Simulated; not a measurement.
What a trial cell of Ca₄Bi₂O relaxes into

Level of theory: DFT PBE, scalar-relativistic, plane waves, PAW. Cutoff 420 eV, Γ-centred k mesh, Gaussian smearing, no spin polarisation in the final step.

The start puts Ca₄Bi₂O on the sites of a reported K2PdBr4 cell (P4/mmm, No. 123), with O in place of Pd, Bi in place of K, Ca in place of Br, at a guessed volume.

```xyz
7
Lattice="7.0098 0.0000 0.0000 0.0000 7.0098 0.0000 0.0000 0.0000 4.0768" Properties=species:S:1:pos:R:3 pbc="T T T"
Ca    1.6349    1.6349    0.0000
Ca    5.3749    1.6349    0.0000
Ca    5.3749    5.3749    0.0000
Ca    1.6349    5.3749    0.0000
Bi    3.5049    0.0000    2.0384
Bi    0.0000    3.5049    2.0384
O     0.0000    0.0000    0.0000
```

Cell and atoms relax at zero pressure; the relaxation can't lower the symmetry of the start. After a coarse first stage the cell is made exact in the group found at 0.06 Å.

The zero of energy is the elements' standard structures at the same level (O₂ as a molecule); no fitted shifts are applied.

Task: Describe the relaxed structure.

Result: It keeps P4/mmm (No. 123). Conventional cell: a = 7.254 Å, c = 4.241 Å. Ca has 1 O at 2.26 Å; Bi has 8 Ca at 3.34 Å; around O lie 4 Ca at 2.26 Å.

```xyz
7
Lattice="7.2540 0.0000 0.0000 0.0000 7.2540 0.0000 0.0000 0.0000 4.2405" Properties=species:S:1:pos:R:3 pbc="T T T"
Ca    1.5954    1.5954    0.0000
Ca    5.6586    1.5954    0.0000
Ca    5.6586    5.6586    0.0000
Ca    1.5954    5.6586    0.0000
Bi    3.6270    0.0000    2.1203
Bi    0.0000    3.6270    2.1203
O     0.0000    0.0000    0.0000
```

Task: What are its volume, energy, density and gap?

Result: The volume per atom is 31.88 Å³. The density is 4.42 g/cm³ and the energy over the elements is -1.32 eV/atom. The gap on the 6×6×10 mesh is 0 eV (a metal).

The final run used a 6×6×10 mesh on its 7-atom cell and 0.10 eV smearing. The k mesh leaves about 4 meV/atom of noise in metals. Spin–orbit coupling is left out. Symmetry constrained the relaxation, so the result can be a saddle point.

Cost: 3 runs of about 2.8 core-minutes in all, on Oxide Virtual Turin-like Processor (Zen 5) (shared hosts).